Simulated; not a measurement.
This is a band-structure calculation with a PAW code on a 12-atom cell of Ti3SiO8 built on tetragonal HfO2 (relaxed group Pmm2) (it has left that coordination); the level of theory is PBE. The cell was relaxed beforehand with r2SCAN.

```yaml
crystal:
  lattice:
    - [3.6386098592, 0.0, 0.0]
    - [0.0, 5.877728895, 0.0]
    - [0.0, 0.0, 6.0456734428]
  atoms:
    - { symbol: Ti, position: [0.0, 0.7526885098, 0.0702941496] }
    - { symbol: Si, position: [0.5, 0.0, 0.412265881] }
    - { symbol: O, position: [0.5, 0.7736114624, 0.5858088242] }
    - { symbol: O, position: [0.5, 0.7748301319, 0.1804013919] }
    - { symbol: O, position: [0.0, 0.0, 0.3414427928] }
    - { symbol: O, position: [0.0, 0.0, 0.8971209531] }
    - { symbol: Ti, position: [0.0, 0.2473114902, 0.0702941496] }
    - { symbol: Ti, position: [0.5, 0.5, 0.4492961916] }
    - { symbol: O, position: [0.5, 0.2263885376, 0.5858088242] }
    - { symbol: O, position: [0.5, 0.2251698681, 0.1804013919] }
    - { symbol: O, position: [0.0, 0.5, 0.3303679226] }
    - { symbol: O, position: [0.0, 0.5, 0.8964975277] }
kpoints:
  mp_grid: { grid: [8, 4, 4] }
  band_path:
    path:
      - [[0.0, 0.0, 0.0], [0.5, 0.0, 0.0], [0.5, 0.5, 0.0], [0.0, 0.5, 0.0], [0.0, 0.0, 0.0], [0.0, 0.0, 0.5], [0.5, 0.0, 0.5], [0.5, 0.5, 0.5], [0.0, 0.5, 0.5], [0.0, 0.0, 0.5]]
      - [[0.5, 0.0, 0.0], [0.5, 0.0, 0.5]]
      - [[0.0, 0.5, 0.0], [0.0, 0.5, 0.5]]
      - [[0.5, 0.5, 0.0], [0.5, 0.5, 0.5]]
    npoints: 10
hamiltonian:
  xc: pbe
scf:
  occupations: { method: fermi_dirac, width: 0.02 }
  n_extra_bands: 7
output:
  forces: true
  stress: true
  eigenvalues: true
```

The output follows, shortened, with numbered blanks.
```
Pseudopotential: Ti, paw, valence charge 12, recommended cutoff 420 eV (normal)
Pseudopotential: Si, paw, valence charge 4, recommended cutoff 420 eV (normal)
Pseudopotential: O, paw, valence charge 6, recommended cutoff 420 eV (normal)
Functional definition: PBE
Crystal: 12 atoms, lattice volume = 129.297 Å³
Basis set: ecut = 420 eV, 2531 PW (Γ)
Bands: 51, of which v1, the nominal top of the filled ones, is band 44 counted from 1 (43 counted from 0)
Symmetry: 4 space group operations
Space group: Pmm2 (ITA 25)
k-points: 45 of 128 (time reversal used)
SCF 1 converged in 10 iterations: F = -12688.323329 eV  dr2 = 5.22e-8
SCF converged after 10 iterations
Free energy (F): -12688.323329 eV
[1]
--- Forces (eV/Å), atoms counted from 1 ---
[2]
--- Stress (GPa, compression-positive) ---
[3]
--- Band table (eV; the first three rows and the last of 45) ---
[4]
```

The rows of the band table are 0: (0, 0, 0) = Γ, 1: (0, 0, 1/4), 2: (0, 0, -1/2) = Z, 44: (-1/2, -1/2, -1/2) = R.

**Question.** What stood in the gaps? They hold the Fermi energy and the band table, the forces, the stress.

**Answer.**
```
[1]
Fermi energy:    8.651563 eV
[2]
  atom   1  Ti      0.00000    -0.06677      0.04434
  atom   2  Si      0.00000      0.00000    -0.13567
  atom   3  O       0.00000    -0.08353      0.34133
  atom   4  O       0.00000    -0.02105    -0.08833
  atom   5  O       0.00000      0.00000      0.07272
  atom   6  O       0.00000      0.00000    -0.29332
  atom   7  Ti      0.00000      0.06677      0.04434
  atom   8  Ti      0.00000      0.00000    -0.06021
  atom   9  O       0.00000      0.08353      0.34133
  atom  10  O       0.00000      0.02105    -0.08833
  atom  11  O       0.00000      0.00000      0.06921
  atom  12  O       0.00000      0.00000    -0.24743
[3]
        4.974017       0.000000       0.000000
        0.000000       5.911738       0.000000
        0.000000       0.000000       5.366047
  P = ⅓ Tr σ = 5.4173 GPa (54.173 kbar)
[4]
  k-point 0: bands = […, 6.1079, 6.1351, 6.5031, 6.6412, 6.9655, 7.0974, 10.3641, 10.7323, 11.0874, 11.2732, …]
  k-point 1: bands = […, 6.0786, 6.1216, 6.2219, 6.7026, 6.8529, 7.1000, 10.3712, 10.8092, 11.0693, 11.2450, …]
  k-point 2: bands = […, 5.8712, 6.0875, 6.1352, 6.7537, 6.7548, 7.0973, 10.3787, 10.9066, 11.0535, 11.2184, …]
  k-point 44: bands = […, 6.0112, 6.0720, 6.4927, 6.8349, 6.8534, 6.9657, 10.2268, 10.5841, 10.7348, 10.9256, …]
```
Only the leading digits can be foreseen; the rest is this run's record.

With PBE the valence top lies at U–R (0.40 of the way from U) and the conduction bottom at S, 2.93 eV higher; the smallest vertical gap, at U–R (0.50 of the way from U), is 3.11 eV. Edges are sought over the mesh and the listed points. The mean pressure at these positions is +5.42 GPa, compression counted positive. The largest force is 0.35 eV/Å.

It took 3.9 s on 1 × NVIDIA H100 80GB HBM3 with 2 threads of AMD EPYC 7R13 Processor (Zen 3) (shared host), load about 1.5 per core; peak host memory 1.3 GiB.

Values at 0 K without nuclear motion; spin polarisation is off, and the phase may be a hypothetical one.
